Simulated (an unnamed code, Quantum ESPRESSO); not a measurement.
# honeycomb SnTe, layer by layer, part 6 of 8

What does each added layer of honeycomb SnTe bring in screening, and what does it do to the gap?

Quantum ESPRESSO 7.5; plane-wave DFT, PBE, GBRV ultrasoft pseudopotentials; geometry by the unnamed code with PAW datasets.

So far. Step 13 (Potential by pp.x, 2 layers): The slope in the vacuum is 0.100 eV/Å for an applied 0.10 V/Å, as it should be. Step 14 (Band structure, 2 layers: no field): Along this path the valence top lies between K and Γ and the conduction bottom between Γ and M.

### Step 16. Geometry from the unnamed code, 3 layers

Level of this step: plane-wave DFT, PBE-D3(BJ), unnamed-code PAW (unnamed code).

System of this step: honeycomb SnTe, 3 layers, AA' stacking. The cell holds 6 atoms: 3 Te and 3 Sn. Its edges and angles: a = 4.180 Å, b = 4.180 Å, c = 28.670 Å, α = 90.0°, β = 90.0°, γ = 120.0°. It derives from SnTe. Vacuum lies along c.

Input file input.yaml:

```yaml
crystal:
  lattice:
    - [4.18, 0.0, 0.0]
    - [-2.09, 3.6199861878, 0.0]
    - [0.0, 0.0, 28.67]
  atoms:
    - { symbol: Te, position: [0.6666666667, 0.3333333333, 0.2964771538] }
    - { symbol: Sn, position: [0.3333333333, 0.6666666667, 0.3554237879] }
    - { symbol: Te, position: [0.3333333333, 0.6666666667, 0.4705266829] }
    - { symbol: Sn, position: [0.6666666667, 0.3333333333, 0.5294733171] }
    - { symbol: Te, position: [0.6666666667, 0.3333333333, 0.6445762121] }
    - { symbol: Sn, position: [0.3333333333, 0.6666666667, 0.7035228462] }
kpoints:
  mp_grid: { grid: [6, 6, 1] }
hamiltonian:
  xc: pbe
  dispersion: d3bj
scf:
  occupations: { method: fermi_dirac, width: 0.05 }
  convergence: { dr2_threshold: 1.0e-08 }
efield:
  axis: 3
  dipole_correction: true
  ramp_position: 0.97
  ramp_width: 0.04
relax:
  f_tol: 0.01
  cell: { fix: [c, alpha, beta] }
output:
  write_potential: true
  write_density: true
  volumetric_format: npy
```

Command:

```console
> dft run input.yaml --threads 4 --pin off --max-ram 8192MiB --backend cpu --events-out ev --progress --plain --runs-dir out
```

Numbers of over 12 decimals in the logs are rounded to 6 here.

The program printed:

```text
[...]
Crystal: 6 atoms, lattice volume = 433.821 Å³
Basis set: ecut = 420 eV, 8381 PW (Γ), exchange–correlation on 60×60×384 points (8 copies of the dense FFT grid, shifted against one another)
Bands: 54, of which v1, the nominal top of the filled ones, is band 45 counted from 1 (44 counted from 0)
Symmetry: 6 space group operations
[...]
k-points: 7 of 36 (time reversal used)
[...]
SCF iter   1: F=—  HF=-39014.818738 eV  |F-HF|=—  |Δ(HF+E_count)|=         —  Δρ=1.15e-3  dr2=2.05e-2  ethr=1.77e-3  p=0.082 e·Å  D=3.43e-2 V/Å  ΔV_dip=-0.98 eV  dr2_dipole=3.06e-3  V_vac-E_F(+/−)=3.49/4.47 eV  ⟨swp⟩=8.7  Hψ=1641  notcnv=0  defer=1
[...]
SCF iter  10: F=-39014.817257 eV  HF=-39014.817257 eV  |F-HF|=3.25e-9  |Δ(HF+E_count)|=   2.82e-8  Δρ=7.53e-7  dr2=7.10e-9  ethr=1.11e-11  p=0.083 e·Å  D=3.48e-2 V/Å  ΔV_dip=-1.00 eV  dr2_dipole=2.11e-10  V_vac-E_F(+/−)=3.53/4.53 eV  ⟨swp⟩=7.1  Hψ=2415  notcnv=0
SCF 1 converged in 10 iterations: F = -39014.817257 eV  dr2 = 7.10e-9
[...]
relax step   1: F+E_penalty+E_count = -39014.81725704 eV  Δ(F+E_penalty+E_count) = +0.000e0 eV  max|allowed force component| = 4.792e-1 eV/Å  Δτ_max = 0.0000 Å  P = +0.703 GPa  Ω = 433.821 Å³  fix = [c, alpha, beta]  reactions: c +1.557 GPa  (10 SCF iters, accepted)
Crystal: 6 atoms, lattice volume = 440.022 Å³
Basis set: ecut = 420 eV, 8525 PW (Γ), exchange–correlation on 60×60×384 points (8 copies of the dense FFT grid, shifted against one another)
[...]
SCF iter   9: F=-39014.972381 eV  HF=-39014.972381 eV  |F-HF|=5.46e-9  |Δ(HF+E_count)|=   4.32e-8  Δρ=5.07e-7  dr2=7.83e-9  ethr=1.11e-11  p=0.108 e·Å  D=4.45e-2 V/Å  ΔV_dip=-1.27 eV  dr2_dipole=3.17e-9  V_vac-E_F(+/−)=3.44/4.72 eV  ⟨swp⟩=9.0  Hψ=2328  notcnv=0
SCF 2 converged in 9 iterations: F = -39014.972381 eV  dr2 = 7.83e-9
relax step   2: F+E_penalty+E_count = -39014.97238074 eV  Δ(F+E_penalty+E_count) = -1.551e-1 eV  max|allowed force component| = 2.849e-1 eV/Å  Δτ_max = 0.1948 Å  P = +0.320 GPa  Ω = 440.022 Å³  energy of the carried Pulay correction = -4.727e-4 eV  fix = [c, alpha, beta]  reactions: c +1.065 GPa  (9 SCF iters, accepted)
Crystal: 6 atoms, lattice volume = 437.024 Å³
Basis set: ecut = 420 eV, 8441 PW (Γ), exchange–correlation on 60×60×384 points (8 copies of the dense FFT grid, shifted against one another)
[...]
SCF iter   9: F=-39015.048307 eV  HF=-39015.048307 eV  |F-HF|=7.45e-9  |Δ(HF+E_count)|=   4.60e-8  Δρ=1.13e-6  dr2=9.76e-9  ethr=1.11e-11  p=0.124 e·Å  D=5.13e-2 V/Å  ΔV_dip=-1.47 eV  dr2_dipole=1.65e-9  V_vac-E_F(+/−)=3.43/4.91 eV  ⟨swp⟩=9.3  Hψ=2431  notcnv=0
SCF 3 converged in 9 iterations: F = -39015.048307 eV  dr2 = 9.76e-9
relax step   3: F+E_penalty+E_count = -39015.04830701 eV  Δ(F+E_penalty+E_count) = -7.593e-2 eV  max|allowed force component| = 2.231e-1 eV/Å  Δτ_max = 0.1937 Å  P = +0.003 GPa  Ω = 437.024 Å³  energy of the carried Pulay correction = -2.449e-4 eV  fix = [c, alpha, beta]  reactions: c +0.530 GPa  (9 SCF iters, accepted)
[...]
relax step   4: F+E_penalty+E_count = -39015.09767829 eV  Δ(F+E_penalty+E_count) = -4.937e-2 eV  max|allowed force component| = 8.035e-2 eV/Å  Δτ_max = 0.2000 Å  P = -0.062 GPa  Ω = 432.457 Å³  energy of the carried Pulay correction = +1.049e-4 eV  fix = [c, alpha, beta]  reactions: c +0.256 GPa  (11 SCF iters, accepted)
[...]
relax step   5: F+E_penalty+E_count = -39015.11492492 eV  Δ(F+E_penalty+E_count) = -1.725e-2 eV  max|allowed force component| = 8.245e-2 eV/Å  Δτ_max = 0.1700 Å  P = -0.059 GPa  Ω = 425.092 Å³  energy of the carried Pulay correction = +6.770e-4 eV  fix = [c, alpha, beta]  reactions: c -0.007 GPa  (10 SCF iters, accepted)
[...]
relax step   6: F+E_penalty+E_count = -39015.11639808 eV  Δ(F+E_penalty+E_count) = -1.473e-3 eV  max|allowed force component| = 1.062e-2 eV/Å  Δτ_max = 0.0418 Å  P = -0.002 GPa  Ω = 423.167 Å³  energy of the carried Pulay correction = +8.281e-4 eV  fix = [c, alpha, beta]  reactions: c +0.002 GPa  (9 SCF iters, accepted)
[...]
relax step   7: F+E_penalty+E_count = -39015.11644543 eV  Δ(F+E_penalty+E_count) = -4.734e-5 eV  max|allowed force component| = 4.105e-3 eV/Å  Δτ_max = 0.0105 Å  P = -0.002 GPa  Ω = 423.031 Å³  energy of the carried Pulay correction = +8.388e-4 eV  fix = [c, alpha, beta]  reactions: c -0.005 GPa  (8 SCF iters, accepted)
[...]
SCF iter   4: F=-39015.115680 eV  HF=-39015.115680 eV  |F-HF|=3.41e-9  |Δ(HF+E_count)|=   1.04e-8  Δρ=1.03e-6  dr2=4.33e-9  ethr=1.11e-11  p=0.119 e·Å  D=5.11e-2 V/Å  ΔV_dip=-1.47 eV  dr2_dipole=1.92e-9  V_vac-E_F(+/−)=3.55/5.02 eV  ⟨swp⟩=9.3  Hψ=2561  notcnv=0
SCF 8 converged in 4 iterations: F = -39015.115680 eV  dr2 = 4.33e-9
relax step   8: F+E_penalty+E_count = -39015.11567974 eV  Δ(F+E_penalty+E_count) = +7.657e-4 eV  max|allowed force component| = 4.026e-3 eV/Å  Δτ_max = 0.0000 Å  P = -0.002 GPa  Ω = 423.031 Å³  fix = [c, alpha, beta]  reactions: c -0.005 GPa  stress off target by 1.14e-3 GPa on what of the cell is left free  SCF on the basis re-selected at this cell (its energy is not comparable with the rows above)  (4 SCF iters)
[...]
WARN: The output density's exchange-correlation potential varies sharply where the density is thin. Do not read a vacuum level from v_tot or v_xc, or from such a field of the output density. On a cell that repeats whose density bears no net charge and no dipole along the vacuum's axis use v_es (v_loc + v_h of the components); under efield.dipole_correction with no amplitude use v_es + v_field, which holds any externa [...]
SCF converged after 4 iterations
Free energy (F): -39015.115680 eV
[...]
Internal energy: -39015.115181 eV  (E = F + TS)
E sigma→0 (E₀):  -39015.115431 eV
Entropy (-TS):   -0.000498 eV (-0.083 meV/atom)
Fermi energy:    1.829661 eV
Dipole field:    D = 0.051076 V/Å  (p = 0.119405 e·Å, saw-weighted, corrected)
Work function:   Φ+ = 3.5535 eV   Φ− = 5.0179 eV
[...]
--- Forces (eV/Å), atoms counted from 1 ---
  atom   1  Te    -0.00000000     0.00000000     0.00302888
  atom   2  Sn     0.00000000    -0.00000000    -0.00402373
  atom   3  Te     0.00000000    -0.00000000     0.00041411
  atom   4  Sn     0.00000000     0.00000000     0.00080567
  atom   5  Te     0.00000000     0.00000000    -0.00304183
  atom   6  Sn    -0.00000000    -0.00000000     0.00282902
  max |Σ_I F_I| component: 1.21e-5 eV/Å
--- Stress (GPa, compression-positive) ---
       -0.001143      -0.000000       0.000000
       -0.000000      -0.001143       0.000000
        0.000000       0.000000      -0.004867
  P = ⅓ Tr σ = -0.0024 GPa (-0.024 kbar)
--- Band table (eV; the first three rows and the last of 7) ---
  k-point 0: bands = [... 41 lower, 0.9315, 1.4072, 1.4273, 1.4273, 2.6232, 3.3303, 3.8494, 4.1964, ... 5 higher]
  k-point 1: bands = [... 41 lower, 0.5310, 0.6672, 1.0254, 1.5115, 2.8544, 3.3977, 3.9101, 4.2115, ... 5 higher]
  k-point 2: bands = [... 41 lower, -0.0695, 0.3741, 0.4233, 1.0410, 2.1440, 2.7618, 3.3637, 3.8891, ... 5 higher]
  k-point 6: bands = [... 41 lower, -0.6041, -0.4487, -0.0549, 0.4420, 2.2238, 2.7706, 3.3661, 3.9089, ... 5 higher]
--- Relaxed structure (7 steps of the walk, 7 accepted, 1 SCFs on fresh bases) ---
[...]
cell:  # Å, volume = 423.0311 Å³
    - [4.127689, 0.0, 0]
    - [-2.063845, 3.574684, 0]
    - [0, 0, 28.67]
  atoms:
    - { symbol: Te, position: [0.666667, 0.333333, 0.271213] }
    - { symbol: Sn, position: [0.333333, 0.666667, 0.330668] }
    - { symbol: Te, position: [0.333333, 0.666667, 0.470126] }
    - { symbol: Sn, position: [0.666667, 0.333333, 0.529728] }
    - { symbol: Te, position: [0.666667, 0.333333, 0.669330] }
    - { symbol: Sn, position: [0.333333, 0.666667, 0.728936] }
```

It took 35 s on 4 threads of Arm Neoverse V1, shared host; peak memory 0.88 GiB; 2.2 min of CPU time.

Relaxation path:

| step | energy less that of the first step (eV) | largest force component (eV/Å) | pressure (GPa) | volume (Å³) |
| --- | --- | --- | --- | --- |
| 1 | 0.0000 | 0.4792 | 0.70 | 433.82 |
| 2 | -0.1551 | 0.2848 | 0.32 | 440.02 |
| 3 | -0.2310 | 0.2231 | 0.00 | 437.02 |
| 4 | -0.2804 | 0.0804 | -0.06 | 432.46 |
| 5 | -0.2977 | 0.0824 | -0.06 | 425.09 |
| 6 | -0.2991 | 0.0106 | 0.00 | 423.17 |
| 7 | -0.2992 | 0.0041 | 0.00 | 423.03 |
| 8* | -0.2984 | 0.0040 | 0.00 | 423.03 |

Relaxation steps marked * repeat the geometry before them on a plane-wave basis chosen anew for their cell, so energy and pressure can jump there.

Forces are held to the 6 operations that the run works with; a distortion that breaks them can't arise in this run.

| cell as run | before | after | change |
| --- | --- | --- | --- |
| a (Å) | 4.180 | 4.128 | -1.3 % |
| b (Å) | 4.180 | 4.128 | -1.3 % |

The atoms that moved most (Å, along periodic axes as changes of fractional coordinates times the final cell, across vacuum about the mean position):

| atom | dx | dy | dz | length |
| --- | --- | --- | --- | --- |
| Sn6 | 0.000 | 0.000 | 0.729 | 0.729 |
| Te1 | 0.000 | 0.000 | -0.724 | 0.724 |
| Sn2 | 0.000 | 0.000 | -0.710 | 0.710 |
| Te5 | 0.000 | 0.000 | 0.710 | 0.710 |
| Te3 | 0.000 | 0.000 | -0.011 | 0.011 |
| Sn4 | 0.000 | 0.000 | 0.007 | 0.007 |

The relaxed structure:

```xyz
6
Lattice="4.1277 0.0000 0.0000 -2.0638 3.5747 0.0000 0.0000 0.0000 28.6700" Properties=species:S:1:pos:R:3
Te    2.0638    1.1916    7.7757
Sn    0.0000    2.3831    9.4802
Te    0.0000    2.3831   13.4785
Sn    2.0638    1.1916   15.1873
Te    2.0638    1.1916   19.1897
Sn    0.0000    2.3831   20.8986
```

This step gave:

```
free energy                                                      : -39015.1157 eV
energy at zero smearing                                          : -39015.1154 eV
Fermi energy                                                     : 1.830 eV
gap by band count                                                : 0.6325 eV
dipole along the normal                                          : 0.1194 e·Å
vacuum level at the upper face over a Fermi level inside the gap : 3.554 eV
vacuum level at the lower face over a Fermi level inside the gap : 5.018 eV
```

### Step 17. Ground state, 3 layers: no field

Level of this step: plane-wave DFT, PBE, GBRV ultrasoft pseudopotentials (Quantum ESPRESSO 7.5).

Input file n3.f0.in:

```
&control
  prefix = 'n3.f0'
  outdir = './out'
  pseudo_dir = './pseudo'
  calculation = 'scf'
  tprnfor = .true.
  tefield = .true.
  dipfield = .true.
/
&system
  ibrav = 0
  nat = 6
  ntyp = 2
  ecutwfc = 40
  ecutrho = 200
  occupations = 'smearing'
  smearing = 'fd'
  degauss = 0.004
  edir = 3
  emaxpos = 0.97
  eopreg = 0.04
  eamp = 0.0
  nbnd = 34
/
&electrons
  conv_thr = 1e-09
  mixing_beta = 0.4
  electron_maxstep = 120
  mixing_mode = 'plain'
/
ATOMIC_SPECIES
  Te  127.6000  te_pbe_v1.uspp.F.UPF
  Sn  118.7100  sn_pbe_v1.4.uspp.F.UPF
CELL_PARAMETERS angstrom
  4.12768917831291 0.00000000000000 0.00000000000000
  -2.06384458915645 3.57468368734509 -0.00000000000000
  0.00000000000000 0.00000000000000 28.67000000000000
ATOMIC_POSITIONS crystal
  Te  0.666666666667 0.333333333333 0.271212635657
  Sn  0.333333333333 0.666666666667 0.330667783508
  Te  0.333333333333 0.666666666667 0.470125736489
  Sn  0.666666666667 0.333333333333 0.529728042439
  Te  0.666666666667 0.333333333333 0.669330164628
  Sn  0.333333333333 0.666666666667 0.728935637279
K_POINTS automatic
  6 6 1 0 0 0
```

Command:

```console
> OMP_NUM_THREADS=1 mpirun -n 4 pw.x -nk 2 -in n3.f0.in > n3.f0.out
```

The program printed:

```text
[banner, memory and clock lines left out]
Program PWSCF v.7.5 starts
[...]
number of electrons       =        60.00
     number of Kohn-Sham states=           34
     kinetic-energy cutoff     =      40.0000  Ry
     charge density cutoff     =     200.0000  Ry
[...]
number of k points=    20  Fermi-Dirac smearing, width (Ry)=  0.0040
[...]
Dense  grid:   136665 G-vectors     FFT dimensions: (  36,  36, 243)
[...]
negative rho (up, down):  2.624E-04 0.000E+00
[...]
Starting wfcs are   39 randomized atomic wfcs
[...]
negative rho (up, down):  2.994E-06 0.000E+00
[...]
estimated scf accuracy    <     486.69424611 Ry
[...]
estimated scf accuracy    <    8769.33419421 Ry
[...]
estimated scf accuracy    <    2134.87928512 Ry
[...]
estimated scf accuracy    <    1508.74027988 Ry
[...]
estimated scf accuracy    <     395.62788303 Ry
[...]
estimated scf accuracy    <     170.71838301 Ry
[...]
estimated scf accuracy    <      26.97712062 Ry
[...]
estimated scf accuracy    <       6.48794638 Ry
[...]
estimated scf accuracy    <      11.94311703 Ry
[...]
negative rho (up, down):  6.740E-02 0.000E+00
[...]
estimated scf accuracy    <      14.15260422 Ry
[...]
negative rho (up, down):  1.570E-05 0.000E+00
[...]
estimated scf accuracy    <     729.53532842 Ry
[...]
estimated scf accuracy    <       7.03442318 Ry
[...]
estimated scf accuracy    <       2.53605065 Ry
[...]
estimated scf accuracy    <       2.41500613 Ry
[...]
estimated scf accuracy    <       3.24335311 Ry
[...]
estimated scf accuracy    <       1.70000427 Ry
[...]
estimated scf accuracy    <       1.78182464 Ry
[...]
estimated scf accuracy    <       1.79936259 Ry
[...]
negative rho (up, down):  1.210E-08 0.000E+00
[...]
estimated scf accuracy    <       1.64534299 Ry
[...]
negative rho (up, down):  3.492E-02 0.000E+00
[...]
estimated scf accuracy    <       1.38282622 Ry
[...]
negative rho (up, down):  2.116E-02 0.000E+00
[...]
estimated scf accuracy    <       3.07459855 Ry
[...]
negative rho (up, down):  5.443E-03 0.000E+00
[...]
estimated scf accuracy    <       1.93475433 Ry
[...]
negative rho (up, down):  6.460E-03 0.000E+00
[...]
estimated scf accuracy    <       1.78807284 Ry
[...]
negative rho (up, down):  7.793E-03 0.000E+00
[...]
estimated scf accuracy    <       0.11349996 Ry
[...]
negative rho (up, down):  6.870E-03 0.000E+00
[...]
estimated scf accuracy    <       0.11748830 Ry
[...]
negative rho (up, down):  3.117E-03 0.000E+00
[...]
estimated scf accuracy    <       0.04787663 Ry
[...]
negative rho (up, down):  2.907E-03 0.000E+00
[...]
estimated scf accuracy    <       0.02568279 Ry
[...]
negative rho (up, down):  1.110E-03 0.000E+00
[...]
estimated scf accuracy    <       0.00765828 Ry
[...]
negative rho (up, down):  7.573E-04 0.000E+00
[...]
estimated scf accuracy    <       0.00278601 Ry
[...]
negative rho (up, down):  2.678E-04 0.000E+00
[...]
estimated scf accuracy    <       0.00065844 Ry
[...]
negative rho (up, down):  1.864E-04 0.000E+00
[...]
estimated scf accuracy    <       0.00039280 Ry
[...]
negative rho (up, down):  6.462E-05 0.000E+00
[...]
estimated scf accuracy    <       0.00024876 Ry
[...]
negative rho (up, down):  4.537E-05 0.000E+00
[...]
estimated scf accuracy    <       0.00002292 Ry
[...]
negative rho (up, down):  3.953E-05 0.000E+00
[...]
estimated scf accuracy    <       0.00000403 Ry
[...]
negative rho (up, down):  4.154E-05 0.000E+00
[...]
estimated scf accuracy    <       0.00000301 Ry
[...]
negative rho (up, down):  4.540E-05 0.000E+00
[...]
estimated scf accuracy    <       0.00000011 Ry
[...]
negative rho (up, down):  4.597E-05 0.000E+00
[...]
estimated scf accuracy    <       0.00000013 Ry
[...]
negative rho (up, down):  4.740E-05 0.000E+00
[...]
estimated scf accuracy    <          9.2E-09 Ry
[...]
negative rho (up, down):  4.779E-05 0.000E+00
[...]
Total length         52.0113 bohr
[...]
estimated scf accuracy    <       0.00000001 Ry
[...]
negative rho (up, down):  4.809E-05 0.000E+00
[...]
Computed dipole along edir(3) :
        Dipole                0.2227 Ry au,          0.5661 Debye
        Dipole field          0.0010 Ry au,
        Potential amp.       -0.1020 Ry
        Total length         52.0113 bohr
[...]
the Fermi energy is     1.1776 ev
!    total energy              =    -557.28097760 Ry
     estimated scf accuracy    <          1.7E-10 Ry
     smearing contrib. (-TS)   =      -0.00006573 Ry
     internal energy E=F+TS    =    -557.28091187 Ry
[...]
one-electron contribution =   -1703.47163627 Ry
     hartree contribution      =     872.61401088 Ry
     xc contribution           =    -172.09867053 Ry
     ewald contribution        =     445.67516566 Ry
     electric field correction =       0.00021838 Ry
     convergence has been achieved in  40 iterations
     negative rho (up, down):  4.809E-05 0.000E+00
[...]
Total force =     0.004493     Total SCF correction =     0.000055
[...]
```

Read from the output:

* free energy: -7582.1940 eV
* energy at zero smearing: -7582.1935 eV
* Fermi energy: 1.178 eV
* dipole along the normal: 0.1179 e·Å
* valence top, on the run's zero: 0.8622 eV
* conduction bottom, on the run's zero: 1.489 eV
* gap by band count: 0.6263 eV

### Step 18. Electrostatic potential, 3 layers

Input file n3.f0.pot.in:

```
&inputpp
  prefix = 'n3.f0'
  outdir = './out'
  filplot = 'n3.f0.pot.dat'
  plot_num = 11
/
```

Command:

```console
> OMP_NUM_THREADS=1 mpirun -n 4 pp.x -in n3.f0.pot.in > n3.f0.pot.out
```

This step gave:

```
slope of the potential above                                          : 3.26e-4 eV/Å
upper vacuum line continued to the top atoms, over the valence top    : 3.876 eV
slope of the potential below                                          : -9.91e-5 eV/Å
lower vacuum line continued to the bottom atoms, over the valence top : 5.323 eV
vacuum level at the upper face over the valence top of the mesh       : 3.878 eV
vacuum level at the lower face over the valence top of the mesh       : 5.323 eV
```

(Continued in part 7 of 8.)

[Logs are printed without paths, hosts, clocks, repeated set-up lines and the standing remarks that a program may print on its own settings, such as how far it seeks lower states.]

[Hosts, paths, dates, database ids (printed as entryN), source tags and the programs' standing remarks are cut or masked in the printed files.]

[Maps of the electrostatic potential energy from the unnamed code leave out the sawtooth potential of an applied field or a dipole correction, so their vacuum need not be flat; planar profiles and work functions include it.]
